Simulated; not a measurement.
# A trial form of Cs₂P₃

Method: DFT PBE+D3(BJ), scalar-relativistic, plane waves, PAW. Cutoff 420 eV, Gaussian smearing, Γ-centred meshes. Cell and atoms relax first on a coarse mesh and then on a finer one. In between, the cell is made exact in the group found at 0.06 Å. In metals the finer mesh still leaves noise of several meV/atom or more. The steps can't lower the symmetry of their start. No spin polarisation.

The guess for Cs₂P₃ was made by a generator: close-packed anion layers stacked ABB, with sites between them filled layer by layer (P3m1, No. 156) (elements of the layers in order: P P P). Lengths were set from tabulated atomic sizes, so they are only a guess.

Space group P3m1 (No. 156). a = 5.045 Å, b = 5.045 Å, c = 11.024 Å, α = 90.00°, β = 90.00°, γ = 120.00°
```
atom  site  symmetry       x       y       z
  Cs    1a       3m.  0.0000  0.0000  0.3062
  Cs    1c       3m.  0.6667  0.3333  0.6338
   P    1a       3m.  0.0000  0.0000  0.0000
   P    1b       3m.  0.3333  0.6667  0.4610
   P    1b       3m.  0.3333  0.6667  0.8066
```

Energies over the elements count from the elements' standard structures at the same level, with no fitted energy shifts. The references include black phosphorus.

**Question.** Where does the relaxation end?

**Answer.** The symmetry stays P3m1 (No. 156). The volume per atom shrinks by 40.9 %, from 48.6 to 28.7 Å³. The shortest distance goes from 3.38 Å (Cs–P) to 2.34 Å (P–P). The ratio c/a of the conventional cell changes by a factor of 1.50. The energy falls by about 1.1 eV/atom (the start's value is from the coarse mesh). The end is written in a standard setting, so origin, axes and order of atoms can differ from the start's. Conventional cell: a = 3.697 Å, c = 12.142 Å. Around Cs on its first site lie 3 P at 3.41 Å, 3 P at 3.63 Å, 6 Cs at 3.70 Å and 1 P at 3.89 Å; Cs on its second site has 3 P at 3.40 Å, 3 P at 3.64 Å and 6 Cs at 3.70 Å; P on its first site is surrounded by 3 P at 2.34 Å, 3 Cs at 3.64 Å, 6 P at 3.70 Å and 1 Cs at 3.89 Å; P on its second site has 6 Cs at 3.40–3.41 Å and 6 P at 3.70 Å; P on its third site has 3 P at 2.34 Å and 3 Cs at 3.63 Å.

```cif
data_structure
_symmetry_space_group_name_H-M 'P3m1'
_symmetry_Int_Tables_number 156
_cell_length_a 3.6971
_cell_length_b 3.6971
_cell_length_c 12.1418
_cell_angle_alpha 90.000
_cell_angle_beta 90.000
_cell_angle_gamma 120.000
_cell_volume 143.73
loop_
_atom_site_label
_atom_site_type_symbol
_atom_site_symmetry_multiplicity
_atom_site_Wyckoff_symbol
_atom_site_fract_x
_atom_site_fract_y
_atom_site_fract_z
_atom_site_occupancy
Cs1 Cs 1 a 0.00000 0.00000 0.22243 1
Cs2 Cs 1 c 0.66667 0.33333 0.65994 1
P1 P 1 a 0.00000 0.00000 0.90240 1
P2 P 1 b 0.33333 0.66667 0.44187 1
P3 P 1 b 0.33333 0.66667 0.98103 1
```

**Question.** How does it come out in energy, and is it a metal?

**Answer.** The energy over the elements is +0.13 eV/atom and the gap on the 12×12×4 mesh of the 5-atom cell is 0 eV (a metal).

It can't be a ground state, since the elements alone are lower.

The last run used Gaussian smearing of 0.10 eV. An odd number of electrons in the primitive cell allows no gap without spin; a larger cell or a magnetic state could open one. The cell is a metal run without spin; a magnetic state may lie lower. A structure relaxed within its symmetry needn't be a true minimum.

Wall-clock times with 5 atoms in the input, where recorded: PBE+D3(BJ) single point, 18 s; PBE+D3(BJ) cell relaxation (3 runs), 2.1 to 9.7 min each. They ran on one thread of Intel Xeon at 2.5 GHz (Skylake/Cascade Lake). Launch command: `dft run input.yaml --threads 1 --pin off --max-ram 2560MiB --backend cpu --events-out ev --progress --plain --runs-dir out`. The times give a sense of scale, and aren't a controlled comparison. The hosts were shared, and the program was a development build.
